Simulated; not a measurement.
Two states of LiMnP

```
CELL_PARAMETERS angstrom
4.05594 0.00000 0.00000
0.03816 -4.01883 0.00000
0.00000 0.00000 21.66032
ATOMIC_POSITIONS crystal
Mn 0.89726 0.99425 0.60758
Mn 0.46434 0.47736 0.60161
P 0.43442 0.07079 0.53655
P 0.01757 0.53659 0.39242
Li 0.99213 0.96405 0.46344
Li 0.48703 0.47121 0.45152
```

Level: r2SCAN, dipole correction along c; 500 eV; 5×5×1 (shifted by 0.5, 0.5, 0 steps) mesh; fermi-dirac occupations (width 0.1 eV); the program, fixed geometry.

State A: Mn1 up, Mn2 up, P4 down (collinear spin). State B: Mn1 up, Mn2 down, P4 up (collinear spin).

Problem. Which state is lower, and how do they differ?

Solution. State B is lower by 85.8 meV an atom at zero smearing; in free energy at this smearing B lies -83.8 meV an atom from A.

```tsv
state	free energy (meV/atom)	largest moment in a small sphere (μB)	net moment (μB/cell)	gap on mesh (eV)	pressure (GPa)	largest force (eV/Å)
A	83.8	4.16	7.74	metal	0.8	2.78
B	0.0	4.09	2.15	metal	0.3	2.31
```

Origin: a slab in vacuum, so it need not be a known compound. Caveats: the exchange-correlation potential is rough where the density is thin; the k mesh is coarse if the cell is a metal; atoms or cell far from equilibrium; stress is the mean over slab and vacuum.

Of two timed runs behind this (inputs of 6 atoms), the shorter took 2.9 min of wall time and the longer 3.1 min, on one thread (processor not recorded). The program was a development build.
